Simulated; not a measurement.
**TiSn2Te3: competing structures**

Method: DFT PBE, scalar-relativistic, plane waves, PAW. Settings: cutoff 420 eV, Γ-centred meshes spaced at most about 0.3 Å⁻¹, and about 0.25 Å⁻¹ or finer for metals (2π included), Gaussian smearing. Spin is collinear in cells that carry moments; the others ran without spin or lost their moments.

The zero of energy is the elements' standard structures at the same level; no fitted shifts are applied. The references include grey tin.

These are static total energies at zero pressure. Only the structures computed here compete, so a lower one can exist. Spin–orbit coupling, which can matter for Te, is left out. The reference form of Te is held partly by dispersion forces, which this level lacks. Another magnetic order may lie lower.

Invented guesses were relaxed alike, and ends that match in structure, energy and magnetic state were merged. ΔE counts from the first row. Coordination counts Te atoms around Sn and Ti (those within 1.25 times the shortest such distance or 1.15 times the sum of covalent radii; the shortest distance is added where it is long for a bond; a slash parts the counts of unlike sites). The ends were matched against large subsets of the Crystallography Open Database and the Materials Project, so a missing match doesn't prove that a structure is unreported.

| # | reached from | type and space group | atoms | Å³/atom | coordination | ΔE (meV/atom) | gap on mesh (eV) | moments | in databases |
| --- | --- | --- | --- | --- | --- | --- | --- | --- | --- |
| 1 | random cell | P4mm (No. 99) | 6 | 36.9 | Ti 5, Sn 3 | 0 | 0.00 | none | no match |
| 2 | random cell | P-6m2 (No. 187) | 6 | 27.6 | Ti 6, Sn 3/5 | 91 | 0.00 | parallel, 0.8 μB | no match |
| 3 | random cell | P6/mmm (No. 191) | 6 | 27.8 | Ti 2, Sn 2 | 225 | 0.00 | parallel, 1.6 μB | no match |
| 4 | EuB2Rh3 type (P6/mmm) | P6/mmm (No. 191) | 6 | 36.6 | Ti 12 from 4.4 Å, Sn 6 | 613 | 0.00 | parallel, 2.5 μB | no match |
| 5 | RbAu3Se2 type (P-3m1), changed on relaxing | P6/mmm (No. 191) | 6 | 32.1 | Ti 12 from 4.2 Å, Sn 6 from 3.4 Å | 624 | 0.00 | parallel, 2.1 μB | no match |

The lowest: Space group P4mm (No. 99), tetragonal, a = 5.306 Å, c = 7.858 Å. Around Ti lie 5 Te at 2.67 Å; Sn is surrounded by 1 Te at 3.02 Å and 2 Te at 3.24 Å; Te on a site of symmetry 4mm is surrounded by 1 Ti at 2.67 Å and 4 Sn at 3.24 Å; Te on a site of symmetry 2mm is surrounded by 2 Ti at 2.67 Å and 1 Sn at 3.02 Å. Its energy over the elements is −0.04 eV/atom. Whether it is stable depends on the other phases of the system, which aren't compared here. An observed structure of this formula, if there is one, may be missing.

```cif
data_structure
_symmetry_space_group_name_H-M 'P 1'
_symmetry_Int_Tables_number 1
_cell_length_a 5.3055
_cell_length_b 5.3055
_cell_length_c 7.8576
_cell_angle_alpha 90.000
_cell_angle_beta 90.000
_cell_angle_gamma 90.000
_cell_volume 221.18
loop_
_atom_site_label
_atom_site_type_symbol
_atom_site_fract_x
_atom_site_fract_y
_atom_site_fract_z
_atom_site_occupancy
Ti1 Ti 0.50000 0.50000 0.50296 1
Sn1 Sn 0.50000 0.00000 0.92537 1
Sn2 Sn 0.00000 0.50000 0.92537 1
Te1 Te 0.50000 0.50000 0.16312 1
Te2 Te 0.50000 0.00000 0.54158 1
Te3 Te 0.00000 0.50000 0.54158 1
```

The second: Space group P-6m2 (No. 187), hexagonal, a = 5.587 Å, c = 6.136 Å. Ti has 2 Sn at 3.07 Å and 6 Te at 3.23 Å; Sn on its first site is surrounded by 5 Te at 3.07–3.23 Å and 3 Sn at 3.23 Å; around Sn on its second site lie 2 Ti at 3.07 Å, 3 Sn at 3.23 Å and 3 Te at 3.23 Å; Te on its first site is surrounded by 2 Te at 3.07 Å and 6 Sn at 3.23 Å; 2 more sites not described. Counting Te atoms around Sn and Ti, the first has Ti 5, Sn 3 and the second has Ti 6, Sn 3/5. Cells relaxed within their symmetry can be saddle points.

```xyz
6
Lattice="5.5869 0.0000 0.0000 -2.7934 4.8384 0.0000 0.0000 0.0000 6.1357" Properties=species:S:1:pos:R:3 pbc="T T T"
Ti    0.0000    0.0000    0.0000
Sn    2.7934    1.6128    3.0679
Sn    0.0000    0.0000    3.0679
Te    0.0000    3.2256    3.0679
Te    2.7934    1.6128    0.0000
Te    0.0000    3.2256    0.0000
```

Some structure types and database cells were kept out of the candidates from the start, so a known form may be missing.
